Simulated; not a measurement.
Input

```yaml
crystal:
  lattice:
    - [-1.1952113087, 1.1952113087, 1.1952113087]
    - [1.1952113087, -1.1952113087, 1.1952113087]
    - [1.1952113087, 1.1952113087, -1.1952113087]
  atoms:
    - { symbol: C, position: [0.0, 0.0, 0.0] }
hamiltonian:
  xc: rpbe
  pseudopotentials:
    kind: paw
    paw:
      C: "pseudopotentials/C.paw"
basis:
  ecutwfc: 420
  fft_grid_basis: typed
kpoints:
  mp_grid: { grid: [30, 30, 30], shift: [0, 0, 0] }
magnetization:
  spin_polarized: false
scf:
  occupations: { method: fermi_dirac, width: 0.1 }
```

and its output:

```
Engine: dft, x86_64-unknown-linux-gnu
Pseudopotentials: kind: paw
Pseudopotential: C, paw, valence charge 4, recommended cutoff 420 eV (normal) 
Functional definition: RPBE
  parameter kappa = 0.804
  parameter beta = 0.06672455060314922
  exchange = rpbe_x(kappa = kappa, mu = beta*pi^2/3)
  correlation = pbe_c(beta = beta)
Crystal: 1 atoms, lattice volume = 6.830 Å³
Basis set: ecut = 420 eV, 135 PW (Γ)
Bands: 6, of which v1, the nominal top of the filled ones, is band 2 counted from 1 (1 counted from 0)
Symmetry: 48 space group operations
Space group: Im-3m (ITA 229), of the structure as read, at distance tolerance 1.9e-5 Å
k-points: 752 of 27000
Non-local potential: C, projectors of the file, l = 0: 2, l = 1: 2, l = 2: 1
PAW form: soft (Blöchl's): semilocal exchange-correlation on the pseudo side does not see the compensation charge
PAW frozen core: C, regenerated for the run's functional, and the local potential with it (the file was generated under x = pbe(κ = 0.804, μ = 0.2195149727645171), c = pbe(β = 0.06672455060314922))
PAW one-centre angular grid: C, 110 points (default); XC on 64 Gauss nodes
Initial density: superposition of atomic densities (neutral atoms: chi_scale 0, normalization atom), corrected by the library's trained network
Initial wavefunctions: pseudopotential atomic-orbital guess
Functional: x = rpbe, c = pbe(β = 0.06672455060314922)
SCF iter   1: F=—  HF=-247.892868 eV  |F-HF|=—  |Δ(HF+E_count)|=         —  Δρ=4.81e-3  dr2=6.75e-4  ethr=1.77e-3  ⟨swp⟩=5.0  Hψ=34722  notcnv=0
SCF iter   2: F=—  HF=-247.892559 eV  |F-HF|=—  |Δ(HF+E_count)|=   3.10e-4  Δρ=2.43e-3  dr2=1.84e-4  ethr=1.69e-5  ⟨swp⟩=1.0  Hψ=10535  notcnv=0
SCF iter   3: F=—  HF=-247.892574 eV  |F-HF|=—  |Δ(HF+E_count)|=   1.52e-5  Δρ=6.36e-4  dr2=1.74e-5  ethr=4.59e-6  ⟨swp⟩=2.2  Hψ=5853  notcnv=0
SCF iter   4: F=—  HF=-247.892569 eV  |F-HF|=—  |Δ(HF+E_count)|=   5.08e-6  Δρ=2.83e-4  dr2=3.41e-6  ethr=4.35e-7  ⟨swp⟩=1.0  Hψ=4402  notcnv=0
iter 5 did not close the SCF: its close was put off for the readings that it lacked (scf_convergence_deferred on its scf_iter line)
SCF iter   5: F=-247.892568 eV  HF=-247.892568 eV  |F-HF|=5.72e-9  |Δ(HF+E_count)|=   9.45e-7  Δρ=2.25e-5  dr2=2.06e-8  ethr=8.51e-8  ⟨swp⟩=2.0  Hψ=5862  notcnv=0
SCF iter   6: F=-247.892568 eV  HF=-247.892568 eV  |F-HF|=5.34e-12  |Δ(HF+E_count)|=   3.94e-9  Δρ=4.13e-7  dr2=4.28e-12  ethr=5.14e-10  ⟨swp⟩=1.0  Hψ=12569  notcnv=0
SCF 1 converged in 6 iterations: F = -247.892568 eV  dr2 = 4.28e-12
SCF converged after 6 iterations
Free energy (F): -247.892568 eV
Harris-Foulkes:  -247.892568 eV  (|F-HF|=5.34e-12)
Internal energy: -247.880392 eV  (E = F + TS)
E sigma→0 (E₀):  -247.886480 eV
Entropy (-TS):   -0.012176 eV (-12.176 meV/atom)
Fermi energy:    11.267670 eV
--- Per-component energies (eV) ---
  E_band       = 16.168726
  E_kinetic    = 78.761212
  E_local      = -38.990964  (includes V_loc(G=0)·N_el)
  E_nonlocal   = 27.742834
  E_hartree    = 4.961705
  E_xc         = -46.406882
  E_vxc        = -57.378351  (∫ρ·V_xc dr)
  E_paw        = -98.554717  (= ΣΔE_a)
  E_vpaw       = -3.889421  (= ΣTr[D̂ρ^β])
  E_aug_tail   = 0.000001  (compensation charges beyond the density's cutoff)
  E_ewald      = -175.378767
  E_core_change = -0.014814  (= ΣΔE_core)
  E_smearing   = -0.012176  (= −TS)
  E_closure    = 0.000000  (closes the sum)
  Σ components = -247.892568   (vs F -247.892568, Δ=0.00e0)
```

Time and hardware: the run behind this needed 1.4 s of wall time on 2 threads (processor not recorded). The program was a development build.
